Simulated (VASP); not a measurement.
# MgO: elastic tensor

MgO, Fm-3m (no. 225), 2 atoms in the cell. PBEsol, elastic tensor by finite differences; PAW potentials Mg, O (PBE set).

Geometry: relaxed with this functional.

## Input

INCAR:
```
PREC = Accurate ; ENCUT = 880
EDIFF = 1E-8 ; ISMEAR = 0
SIGMA = 0.02 ; LREAL = F
LASPH = T ; ALGO = Normal
NELM = 120 ; LWAVE = F
LCHARG = F ; GGA = PS
IBRION = 6 ; NFREE = 2
POTIM = 0.015 ; NSW = 1
ISIF = 3 ; KPAR = 2
```

KPOINTS:
```
Automatic mesh
0
Gamma
  16 16 16
  0 0 0
```

POSCAR:
```
MgO
1.0
    0.0000000000      2.1038919994      2.1038919994
    2.1038919994      0.0000000000      2.1038919994
    2.1038919994      2.1038919994      0.0000000000
Mg O
1 1
Direct
    0.0000000000      0.0000000000      0.0000000000
    0.5000000000      0.5000000000      0.5000000000
```

Commands:
```
cat potpaw_PBE.64/Mg/POTCAR potpaw_PBE.64/O/POTCAR > POTCAR
mpirun -np 2 vasp_std > vasp.out
```

## Result

- Bulk modulus (GPa): 162.2
- Shear modulus (GPa): 128.3
- Young's modulus (GPa): 304.5
- Poisson's ratio: 0.187

Elastic tensor (GPa):

|  | xx | yy | zz | yz | xz | xy |
|---|---|---|---|---|---|---|
| xx | 302.3 | 92.1 | 92.1 | 0.0 | 0.0 | 0.0 |
| yy | 92.1 | 302.3 | 92.1 | -0.0 | 0.0 | -0.0 |
| zz | 92.1 | 92.1 | 302.3 | -0.0 | 0.0 | 0.0 |
| yz | 0.0 | -0.0 | -0.0 | 146.6 | 0.0 | 0.0 |
| xz | 0.0 | 0.0 | 0.0 | 0.0 | 146.6 | 0.0 |
| xy | 0.0 | -0.0 | 0.0 | 0.0 | 0.0 | 146.6 |

Limits: the cell was relaxed beforehand at a higher cutoff and on a dense mesh; whether these settings would do for relaxing it wasn't tried.

VASP 6.6.1 took 942 s on 2 cores (Intel Xeon Platinum 8259CL @ 2.50GHz (Skylake/Cascade Lake)), a shared host.
